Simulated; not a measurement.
# CaMg2Bi2: how the settings move a single-point run

How sensitive is a single-point run of CaMg2Bi2 to its settings? A reference run comes first, then four runs with altered input.

Computed with an electronic-structure code (reference: DFT, PBEsol, plane waves, PAW, unless a step's input says otherwise).

**1. The starting structure**

The structure is trigonal, space group P-3m1 (No. 164). Conventional cell: a = 4.752 Å, b = 4.752 Å, c = 7.700 Å, α = 90.00°, β = 90.00°, γ = 120.00°. Ca (site symmetry -3m) has 6 Bi at 3.32 Å as nearest neighbours. Mg (site symmetry 3m) has 4 Bi at 2.92 to 2.97 Å as nearest neighbours. Bi (site symmetry 3m) is surrounded by 4 Mg at 2.92 to 2.97 Å and 3 Ca at 3.32 Å.

As a file:

```cif
data_structure
_symmetry_space_group_name_H-M 'P 1'
_symmetry_Int_Tables_number 1
_cell_length_a 4.7522
_cell_length_b 4.7522
_cell_length_c 7.6999
_cell_angle_alpha 90.000
_cell_angle_beta 90.000
_cell_angle_gamma 120.000
_cell_volume 150.59
loop_
_atom_site_label
_atom_site_type_symbol
_atom_site_fract_x
_atom_site_fract_y
_atom_site_fract_z
_atom_site_occupancy
Ca1 Ca 0.00000 0.00000 0.00000 1
Mg1 Mg 0.66667 0.33333 0.37172 1
Mg2 Mg 0.33333 0.66667 0.62828 1
Bi1 Bi 0.33333 0.66667 0.24205 1
Bi2 Bi 0.66667 0.33333 0.75795 1
```

**2. Reference**

input.yaml reads:

```yaml
crystal:
  lattice:
    - [4.7522402043, 0.0, 0.0]
    - [-2.3761201021, 4.1155607418, 0.0]
    - [0.0, 0.0, 7.6998630744]
  atoms:
    - { symbol: Ca, position: [0.0, 0.0, 0.0] }
    - { symbol: Mg, position: [0.6666666667, 0.3333333333, 0.3717225224] }
    - { symbol: Mg, position: [0.3333333333, 0.6666666667, 0.6282774776] }
    - { symbol: Bi, position: [0.3333333333, 0.6666666667, 0.2420466731] }
    - { symbol: Bi, position: [0.6666666667, 0.3333333333, 0.7579533269] }
kpoints:
  mp_grid: { grid: [6, 6, 2] }
hamiltonian:
  xc: pbesol
scf:
  occupations: { method: fixed }
  n_extra_bands: 5
output:
  forces: true
  stress: true
  eigenvalues: true
  write_density: true
  write_potential: true
  elf: true
  volumetric_format: npy
```

The run is started by

```console
> dft run input.yaml --threads 4 --pin off --max-ram 4608MiB --backend cpu --events-out ev --progress --plain --runs-dir out
```

**3. A further run, with the input changed**

Changes to input.yaml since step 2:

```diff
@@ -17,3 +17,3 @@
   occupations: { method: fixed }
-  n_extra_bands: 5
+  n_extra_bands: 0
 output:
@@ -22,5 +22 @@
   eigenvalues: true
-  write_density: true
-  write_potential: true
-  elf: true
-  volumetric_format: npy
```

**5. Again, with occupations.method methfessel_paxton, occupations.width 0.05**

Changes to input.yaml since step 2:

```diff
@@ -16,3 +16,3 @@
 scf:
-  occupations: { method: fixed }
+  occupations: { method: methfessel_paxton, width: 0.05 }
   n_extra_bands: 5
@@ -22,5 +22 @@
   eigenvalues: true
-  write_density: true
-  write_potential: true
-  elf: true
-  volumetric_format: npy
```

**6. Variant: dispersion d3bj**

Changes to input.yaml since step 2:

```diff
@@ -15,2 +15,3 @@
   xc: pbesol
+  dispersion: d3bj
 scf:
@@ -22,5 +23 @@
   eigenvalues: true
-  write_density: true
-  write_potential: true
-  elf: true
-  volumetric_format: npy
```

**7. Changing settings: ecutwfc 900**

Changes to input.yaml since step 2:

```diff
@@ -22,5 +22,3 @@
   eigenvalues: true
-  write_density: true
-  write_potential: true
-  elf: true
-  volumetric_format: npy
+basis:
+  ecutwfc: 900
```

(Steps that only read results are left out.)

Q: Predict the outcome of this session. Wanted: for each run, ending; energy change; pressure; gap; force.

**Answer**, as computed:

```csv
run,ending,energy change,pressure (GPa),gap (eV),force (eV/Å),cycles,time
reference,converged,0,-0.6,0.47,0.13,7,3 s
1: n_extra_bands 0,converged,0.0 meV/atom,-0.6,0.47,0.13,7,2.1 s
"2: occupations.method methfessel_paxton, occupations.width 0.05",converged,0.0 meV/atom (σ→0),-0.6,0.47,0.13,7,2.3 s
3: dispersion d3bj,converged,-346.8 meV/atom (with the dispersion term),-2.5,0.47,0.13,7,2.4 s
4: ecutwfc 900,converged,-0.7 meV/atom,-0.6,0.47,0.13,7,6.4 s
```

Times don't compare one to one where runs were asked for different outputs or read a saved state (see the inputs); cycles may leave out searches for a lower state.

Residual by cycle in the longest SCF loop of each run; runs are numbered as in the table. The quantity is the density residual dr2, in eV.

```csv
cycle,reference,run 1,run 2,run 3,run 4
1,0.0159,0.0154,0.0159,0.0159,0.016
2,0.006,0.00637,0.006,0.006,0.00597
3,5.6e-4,3.6e-4,6.0e-4,5.6e-4,5.8e-4
4,5.8e-5,4.9e-5,5.8e-5,5.8e-5,5.6e-5
5,6.1e-6,7.1e-6,6.3e-6,6.1e-6,6.0e-6
6,3.5e-7,3.3e-7,3.1e-7,3.5e-7,3.4e-7
7,4.5e-8,4.5e-8,3.1e-8,4.5e-8,4.5e-8
```

**Reading.** Of the variants the dearest is «ecutwfc 900» (6.4 s), the cheapest «n_extra_bands 0» (2.1 s), on a shared host. The gap of the reference lacks spin-orbit coupling, though the cell holds Bi.

The gaps are Kohn-Sham values of a semilocal functional, not quasiparticle or optical gaps.

Time and hardware: 5 timed runs behind this (inputs of 5 atoms) took 2.1 to 6.4 s of wall time each (median 2.4 s), on 4 threads of Arm Neoverse N1. Among them: PBEsol single point, 3 s. The machines were shared with other jobs. The program was a development build.
